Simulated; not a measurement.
**Run, NaRuO**

Input file of the program:

```yaml
crystal:
  lattice:
    - [1.509154, 2.62186, 0.018085]
    - [-1.470353, 2.599458, 0.076547]
    - [-0.119416, -1.640924, 5.537398]
  atoms:
    - { symbol: Ru, position: [0.461529, 0.489711, 0.503658], spin: 2, spin_axis: [-0.02067, -0.28406, 0.95858] }
    - { symbol: Na, position: [0.018746, 0.932262, 0.010778] }
    - { symbol: O, position: [0.250219, 0.256269, 0.742644] }
kpoints:
  mp_grid: { grid: [7, 7, 3], shift: [0.0, 0.5, 0.0] }
magnetization:
  noncollinear: true
  spin_orbit: true
scf:
  occupations: { method: fermi_dirac }
  lower_state_search: "off"
  max_iter: 200
hamiltonian:
  pseudopotentials: { kind: paw_fr }
  xc: pbesol
basis:
  ecutwfc: 420
  fft_grid_basis: typed
output:
  forces: true
  stress: true
  eigenvalues: true
  bader: true
  populations: true
  elf: true
  write_potential: true
  volumetric_format: npy
  dos:
    e_range: [-12, 8]
    de: 0.05
    projected: { site_lists: { Na: [Na], O: [O], Ru: [Ru] } }
    method: { smearing: { sigma: 0.1, scheme: gaussian } }
checkpoint:
  read: saved_state
```

The run starts from an earlier solution of this cell. The state carries no moments; the state need not be the lowest.

Parts of the output:

```
Warning: output.stress: scf.convergence.dr2_threshold = 1e-7 eV (the SCF's general default) is looser than the 3e-10 eV advised for a printed stress (1e-10 eV for each atom of the cell: 3).
Pseudopotentials: kind: paw_fr
Pseudopotential: Ru, paw_fr, valence charge 16, recommended cutoff 420 eV (normal), Ru.paw#standard-fr
Pseudopotential: Na, paw_fr, valence charge 9, recommended cutoff 420 eV (normal), Na.paw#standard-fr
Pseudopotential: O, paw_fr, valence charge 6, recommended cutoff 420 eV (normal), O.paw#standard-fr
Functional definition: PBEsol
  exchange = pbesol_x
  correlation = pbesol_c
Crystal: 3 atoms, lattice volume = 43.285 Å³
Basis set: ecut = 420 eV, 825 PW (Γ), exchange–correlation on 48×40×80 points (8 copies of the dense FFT grid, shifted against one another)
Bands: 40, of which v1, the nominal top of the filled ones, is band 31 counted from 1 (30 counted from 0)
Symmetry: 1 space group operations
Magnetic group: BNS 1.1 (UNI 1), of the structure as read, at distance tolerance 3.5e-5 Å
k-points: 147
Initial density: read from a saved state, or passed on in memory by an earlier SCF of this step, an earlier step, the calling program or the single point that the run made first
Starting moments: Σ|m| = 2 μB on 1 of 3 sites; this step starts from the density that it was given
Functional: x = pbesol(κ = 0.804, μ = 0.1235), c = pbesol(β = 0.046)
Magnetization: |M| = 0.0000 μB,  M = (+0.0000,  0.0000, +0.0000) μB
Absolute magnetization: 0.0000 μB (∫|m|, with the PAW one-centre terms)
  site 0: m = (+0.0000,  0.0000, +0.0000) μB, |m| = 0.0000 μB  (R = 0.84 Å)
  site 1: m = ( 0.0000, +0.0000,  0.0000) μB, |m| = 0.0000 μB  (R = 0.90 Å)
  site 2: m = (+0.0000,  0.0000, +0.0000) μB, |m| = 0.0000 μB  (R = 0.84 Å)
Free energy (F): -7853.0035 eV
Harris-Foulkes:  -7853.0035 eV  (|F-HF|=1.82e-12)
Internal energy: -7852.9283 eV  (E = F + TS)
E sigma→0 (E₀):  -7852.9659 eV
Entropy (-TS):   -0.0752 eV (-25.072 meV/atom)
Fermi energy:    10.1609 eV
--- Per-component energies (eV) ---
  E_band       = -409.0269
  E_kinetic    = 801.6805
  E_local      = -3460.3411  (includes V_loc(G=0)·N_el)
  E_nonlocal   = 511.4496
  E_hartree    = 1205.5829
  E_xc         = -296.5946
  E_vxc        = -376.3682  (∫ρ·V_xc dr)
  E_paw        = -3806.2618  (= ΣΔE_a)
  E_vpaw       = -296.6160  (= ΣTr[D̂ρ^β])
  E_aug_tail   = 0.0022  (compensation charges beyond the density's cutoff)
  E_ewald      = -2808.7909
  E_core_change = 0.3448  (= ΣΔE_core)
  E_smearing   = -0.0752  (= −TS)
--- Stress (GPa, compression-positive) ---
      -14.9438      -1.1951      -0.1320
       -1.1951     -15.8456      -2.8922
       -0.1320      -2.8922     -13.2908
  P = ⅓ Tr σ = -14.6934 GPa (-146.934 kbar)
--- Löwdin populations: 3 sites ---
  site symbol       q [e]
     0     Ru     15.6122
     1     Na      8.4279
     2      O      6.7814
  spilling = 0.0058 (of n_electrons = 31.0000)
```

Absolute energies hang on the potentials; compare differences alone.

Origin: a cell with a point defect, so it need not be a known compound. Caveats: the SCF threshold is loose for a stress; the k mesh is coarse if the cell is a metal; atoms or cell far from equilibrium.

Run time: the run behind this (3 atoms in its input) took 82 s of wall time on 2 threads (processor not recorded). The program was a development build.
